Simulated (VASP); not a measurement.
System: TaC (rock salt type, first atom moved by 0.06 Å along [111]), 2 atoms in the cell.

```yaml
crystal:
  lattice:
    - [0.00000, 2.24000, 2.24000]
    - [2.24000, 0.00000, 2.24000]
    - [2.24000, 2.24000, 0.00000]
  atoms:
    - { symbol: Ta, position: [0.00773, 0.00773, 0.00773] }
    - { symbol: C, position: [0.50000, 0.50000, 0.50000] }
```
Lattice in Å, positions in fractions of it.

Code and potentials: VASP, Ta_pv/C, 520 eV. Settings: k-mesh 4×4×4 Γ-centred; Fermi–Dirac smearing of 0.1 eV; no spin polarisation; no spin–orbit coupling. For HSE06: HFSCREEN = 0.208; HFRCUT = 0; PRECFOCK = Normal.

One run gave:

```
Pressure : -5.92 GPa
```

| atom | Fx (eV/Å) | Fy (eV/Å) | Fz (eV/Å) |
| --- | --- | --- | --- |
| Ta1 | -0.307 | -0.307 | -0.307 |
| C2 | 0.307 | 0.307 | 0.307 |

(1) Which level of theory was it?
A. PBE
B. HSE06

Answers

(1) B. All runs:

```tsv
level	pressure (GPa)	rms force (eV/Å)
PBE	1.45	0.526
HSE06	-5.92	0.532
```

VASP prints the stress at a fixed plane-wave basis, so it holds the Pulay stress of this cutoff.

The k-mesh is coarse, so these values belong to this mesh and can lie far from the converged ones. Potentials made with PBE were used with another functional (at least in: VASP, Ta_pv/C, 520 eV (HSE06)).

Run times: of two timed runs behind this (inputs of 2 atoms), the shorter needed 2.6 s of wall time and the longer 6.5 min, on one MPI rank (processor not recorded). Launch command: `vasp_std`. The hosts were shared with other jobs.
